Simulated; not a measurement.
# Be3CdS4: which arrangement of Be and Cd?

All numbers below come from DFT PBE, scalar-relativistic, plane waves, PAW. All cells share a 420 eV cutoff and Γ-centred k meshes spaced about 0.3 Å⁻¹ or finer (0.25 for metals, 2π included). No spin polarisation.

All energies are static (0 K, no zero-point motion). Each row is a relaxed arrangement of Be and Cd on shared sites of the zinc blende type. The column n gives the unlike atoms among the 12 nearest shared sites, averaged over those sites; energies count from the lowest row.

```tsv
row	space group	source	atoms	n (of 12)	V (Å³/atom)	gap on mesh (eV)	ΔE (meV/atom)
1	P-4m2 (No. 115)	invented	8	4.00	16.91	2.83	0.0
2	I-42m (No. 121)	invented	8	6.00	16.90	3.20	?
3	P-43m (No. 215)	invented	8	6.00	17.09	3.25	42.1
```

The cell of row 2:

Space group I-42m (No. 121). a = 5.167 Å, b = 5.167 Å, c = 10.129 Å, α = 90.00°, β = 90.00°, γ = 90.00°
| atom | site | symmetry | x | y | z |
| --- | --- | --- | --- | --- | --- |
| Be | 4d | -4.. | 0.5000 | 0.0000 | 0.2500 |
| Be | 2b | -42m | 0.5000 | 0.5000 | 0.0000 |
| Cd | 2a | -42m | 0.0000 | 0.0000 | 0.0000 |
| S | 8i | ..m | 0.2189 | 0.2189 | 0.3621 |

Task: Estimate the missing energy, and say where the row ranks.

Result: 2.9 meV/atom, above row 1 and below row 3. The count n alone doesn't order these rows. Rows 2 and 3 share n and still differ by 39.2 meV/atom, so farther pairs, strain or a change of electronic state count too. Row 2: Be on a site of symmetry -4 is surrounded by 4 S at 2.16 Å; around Be on a site of symmetry -42m lie 4 S at 2.12 Å; around Cd lie 4 S at 2.48 Å; around S lie 3 Be at 2.12–2.16 Å and 1 Cd at 2.48 Å.

Kohn–Sham gaps at this level usually fall short of measured ones. The lowest form computed is outside the table: Pmn2_1, 16 meV/atom below the lowest row. Only small cells were tried; in real samples the shared sites are often disordered. Some candidate types were left out of the draw beforehand, so a known form may be missing.

The main issue here is probably size mismatch: Be–S bonds are much shorter than Cd–S bonds, and a shared lattice must accommodate both. In row 2 the S atoms shift off their ideal positions towards Be, so each bond stays fairly close to its length in the binary sulfide, with Cd–S somewhat compressed. Rows 2 and 3 both keep Cd atoms apart, giving every S three Be and one Cd, so the 39.2 meV/atom between them can't come from the composition of the first shell. More likely, the cubic symmetry of row 3 restricts the S displacements and bond-angle changes that relieve strain, which also fits its larger volume.

Row 1 brings Cd atoms together as nearest cation neighbours and has the smallest gap, perhaps because overlap through Cd 5s states lowers the conduction-band edge. Rows 1 and 2 are nearly degenerate, so vibrational free energy could reverse their order. Without energies for BeS and CdS, the ranking doesn't show whether any of these arrangements resists phase separation.

Wall time of the runs, where recorded: PBE cell relaxation (10 runs, 8 to 16 atoms), 6.9 s to 4 min each on one thread; PBE phonon run, 14 min on 3 threads. They ran on AMD EPYC 7R43 (Zen 3). Launch command of the longest: `dft run input.yaml --threads 3 --pin off --max-ram 7680MiB --backend cpu --events-out ev --progress --plain --runs-dir out`. Each time covers all that its run computed. The hosts were shared, and the program was a development build.
